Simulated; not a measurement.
Charge transition levels of Ge started on a C site in 4H-SiC (h site)

Supercell of 96 atoms (a = 9.234 Å, b = 10.663 Å, c = 10.076 Å, α = 90.00°, β = 90.00°, γ = 90.00°), the single k point (¼, ¼, ¼) without its symmetry partners, the program with PAW and plane waves, without spin–orbit coupling. Each charge state was relaxed with PBEsol; where several starts ran, each row takes the lowest. The valence top and gap of the host come from its small cell on a dense mesh, with the band extrema sought between the mesh points, lined up by the mean potential. Energies hold the monopole and alignment terms (assumed dielectric constant 9.7) and put the Fermi level at the host's valence top.

PBEsol (host gap 2.12 eV):

```
charge  energy less that of q = +1 (eV)  moment (μB)  nearest atoms to the placed atom or the middle of the vacant sites (Å)
    +1                            0.000          1.0                                      Si 2.18, Si 2.19, Si 2.19, Si 2.23
     0                            0.223  0 (no spin)                                      Si 2.16, Si 2.16, Si 2.17, Si 2.18
   −1*                            2.959          0.9                                      Si 2.16, Si 2.17, Si 2.17, Si 2.19
```

Task: Where do the PBEsol transition levels lie? A level (q/q′) is [E(q′) − E(q)]/(q − q′).

Result: Among the charges computed, from the valence top: (+1/0) at 0.22 eV; (0/−1) at 2.74 eV (with a starred state), above the gap.

* the charge sits partly or wholly in a band of the host, so this cell can't place a level with this state, and a match or miss with it says little.

A level within a few tenths of an eV of an edge may be shallow, or near the edge only because that functional's gap is too small. A cell of this size at one k point can't place a shallow carrier.

By PBEsol the host's top filled band at this k point lies 0.15 eV below the valence top and its lowest empty band 0.42 eV above the conduction edge. A charge in those bands shifts the levels by as much, and the point-charge term doesn't apply to it.

A level outside the gap means that one of its two charge states isn't stable for a Fermi level in the gap, in this cell.

Ge and C share a group, so Ge on a C site supplies the electrons for its bonds to Si without leaving a dangling one, and no deep acceptor is expected. The calculation neither confirms nor contradicts this, because the negative state is not a reliable bound state. The neutral Ge–Si distances of 2.16 to 2.18 Å are well above the Si–C bond length of the host but clearly short of a normal Ge–Si bond. The large atom thus pushes its neighbours outwards while remaining compressed by the stiff lattice.

Removing an electron lengthens the listed distances, most of all the longest, which reaches 2.23 Å. This suggests that the hole lies at least partly in Ge–Si bonding states, which the less electronegative Ge would raise relative to the Si–C states at the valence top. Ge may therefore attract a hole, but the level at 0.22 eV is too close to the band edge to establish a deep donor. Whether Ge would occupy this site rather than the roomier Si site remains open.

Wall time of the runs: PBEsol single point (6 runs, 2 to 96 atoms), 1.9 to 22 s each on 7 to 8 threads, plus one NVIDIA GB300 GPU for 2 of the runs; PBEsol relaxation (3 runs, 96 atoms), 24 to 65 s each on one NVIDIA H100 GPU, with 2 threads. They ran on 2 to 8 threads of AMD EPYC 7R13 or Arm Neoverse V2 (where recorded), plus one NVIDIA GB300 or H100 GPU for 5 of the runs. Launch command of the longest: `dft run in.yaml --threads 2 --pin off --max-ram 30400MiB --runs-dir r --events-out ev --progress --plain --backend cuda --devices 0, --max-vram 18GiB`. Each time covers all that its run computed. Some machines were shared, and the program was a development build.
